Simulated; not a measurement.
## What settings do to one calculation: Ta started on a Ga site in β-Ga2O3, 20 atoms, charge 0

unnamed code (PAW, plane waves), atoms fixed. The base input:

```yaml
crystal:
  lattice:
    - [12.277475, 0.000000, 0.000875]
    - [0.000000, 3.047256, 0.000000]
    - [-1.378590, 0.000000, 5.644573]
  atoms:
    - { symbol: Ga, position: [0.412179, 0.501775, 0.212889] }
    - { symbol: Ga, position: [0.158837, 0.499818, 0.312948] }
    - { symbol: Ga, position: [0.088735, 0.996404, 0.795003] }
    - { symbol: Ga, position: [0.905412, 0.994074, 0.198206] }
    - { symbol: Ga, position: [0.340271, 0.997316, 0.682477] }
    - { symbol: Ga, position: [0.588391, 0.496416, 0.796748] }
    - { symbol: Ga, position: [0.844925, 0.500872, 0.687669] }
    - { symbol: O, position: [0.333491, 0.503585, 0.891695] }
    - { symbol: O, position: [0.325945, 0.501641, 0.437105] }
    - { symbol: O, position: [0.002997, 0.495704, 0.745154] }
    - { symbol: O, position: [0.167205, 0.003112, 0.104108] }
    - { symbol: O, position: [0.834078, 0.997074, 0.889612] }
    - { symbol: O, position: [0.173814, 0.998579, 0.559070] }
    - { symbol: O, position: [0.828207, 0.988084, 0.441837] }
    - { symbol: O, position: [0.496593, 0.002159, 0.258931] }
    - { symbol: O, position: [0.505250, 0.012290, 0.744284] }
    - { symbol: O, position: [0.666229, 0.506623, 0.101689] }
    - { symbol: O, position: [0.673460, 0.503326, 0.556973] }
    - { symbol: O, position: [0.996208, 0.489753, 0.253558] }
    - { symbol: Ta, position: [0.657920, 0.000522, 0.313152] }
kpoints:
  mp_grid: { grid: [2, 2, 2], shift: [0.5, 0.5, 0.5] }
hamiltonian:
  xc: pbesol
scf:
  occupations: { method: fermi_dirac, width: 0.01 }
output:
  forces: true
  eigenvalues: true
  stress: true
  populations: true
  write_density: true
  write_potential: true
  elf: true
  volumetric_format: npy
```

Command:

```sh
dft run in.yaml --threads 8 --pin off --max-ram 13300MiB --runs-dir r --events-out ev --progress --plain
```

It converged in 12 iterations and 1.6 s of wall time on a shared host; largest force component 2.19 eV/Å, pressure 9.27 GPa. The cutoff was the default, 420 eV. The base isn't a converged reference: it has few k points, and its atoms are unrelaxed. Each run below changes the keys shown and caps the iterations.

```csv
run,changed,ending,iterations,free energy less the base (meV per atom),rms change of forces (eV/Å),change of pressure (GPa),"wall time (s, shared host)"
1,"occupations methfessel_paxton, max_iter 50",converged,13,0.1,0.025,-0.03,1.3 CPU
2,"accuracy high, ecutrho_ratio 2, max_iter 90",converged,19,-9.1,0.011,1.17,1.7 CPU
3,"accuracy high, max_iter 60",converged,15,0.0,0.000,0.00,1.5 CPU
4,"accuracy high, xc_grid 2 (2 is the default), xc pbe0, max_iter 60",converged,53,other zero,0.565,-1.13,28 CPU
5,"dispersion d3bj, mixing algorithm broyden, max_iter 50",converged,12,other zero,0.002,-2.84,1.6 CPU
6,"dispersion d3bjatm, ecutwfc 240 eV, max_iter 70",converged,18,other zero,0.564,6.47,1.1 CPU
7,"max_iter 14, occupations gaussian",converged,13,0.1,0.023,-0.03,1.3 CPU
8,"ecutrho_ratio 3, max_iter 60, total_charge 6",converged,17,other zero,1.249,8.95,1.8 CPU
9,max_iter 90,converged,12,0.0,0.000,0.00,1.2 CPU
10,"mixing beta 1.5, occupations methfessel_paxton, max_iter 2",refused,–,–,–,–,–
```

«Other zero»: another functional, charge or dispersion term moves the zero of energy, so the difference says nothing of accuracy.

Runs with exact exchange count the iterations of all their loops.

Problem. Which changes leave the result alone, and which of the same physical model moves the forces most?

Solution. The forces move by under 0.002 eV/Å in runs 3, 9. Run 1 (occupations methfessel_paxton, max_iter 50) moves them most among the runs with the same functional, charge and dispersion term, by 0.025 eV/Å.

Problem. Why did some runs give no result?

Solution. - run 10: invalid value for `scf.mixing.beta`: must be finite and in (0, 1]; got 1.5

Hardware for the timed runs behind this: 8 threads of Intel Xeon 6975P-C. The machines were shared, and the program was a development build.
